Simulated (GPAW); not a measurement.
TiO:

```
Ti O
1.0
     2.70834    0.00000    0.00000
     0.00000    2.70834    0.00000
     0.00000    0.00000    2.70834
Ti O
1 1
Direct
  0.00000 0.00000 0.00000
  0.50000 0.50000 0.50000
```

The cell comes from a database or a generator and needn't be the stable form of this composition.

Base run:

| Property | Result |
| --- | --- |
| Program | GPAW 26.7.0 |
| Functional | LDA |
| Potentials or basis | the program's PAW data sets (release 1.2.1) made for this functional |
| Cutoff | 600 eV |
| Basis | pw |
| k mesh | 7 × 7 × 7 |
| Occupations | gaussian, width 0.05 eV |
| Spin | collinear spin, ferromagnetic start |
| Starting moments | [2.0, 0.0] μB |
| Fixed moment | 2 μB |
| Hubbard terms | Ti d U = 2 eV |

Its results: pressure -8.0 GPa; net moment 2.00 μB per cell; site moments Ti +1.49; O +0.00 μB.

Problem. The run is repeated on the same cell with these changes: fixed moment from 2 μB to none. What comes out?

Solution. Pressure -29.9 GPa; net moment 0.18 μB per cell; site moments Ti +0.13; O +0.01 μB.

Caveats: the cutoff is short for stress and forces, so pressures can be off by a GPa or more; the total moment is fixed, so each spin has its own Fermi level (some runs); the pressure on the cell as given is tens of GPa (some runs).

Cost: of two timed runs behind this (inputs of 2 atoms), the shorter took 7.2 s of wall time and the longer 33 s, on one thread of Intel Xeon 6975P-C (Granite Rapids) or Intel Xeon at 2.5 GHz (Skylake/Cascade Lake). The hosts were shared, so the times are rough.
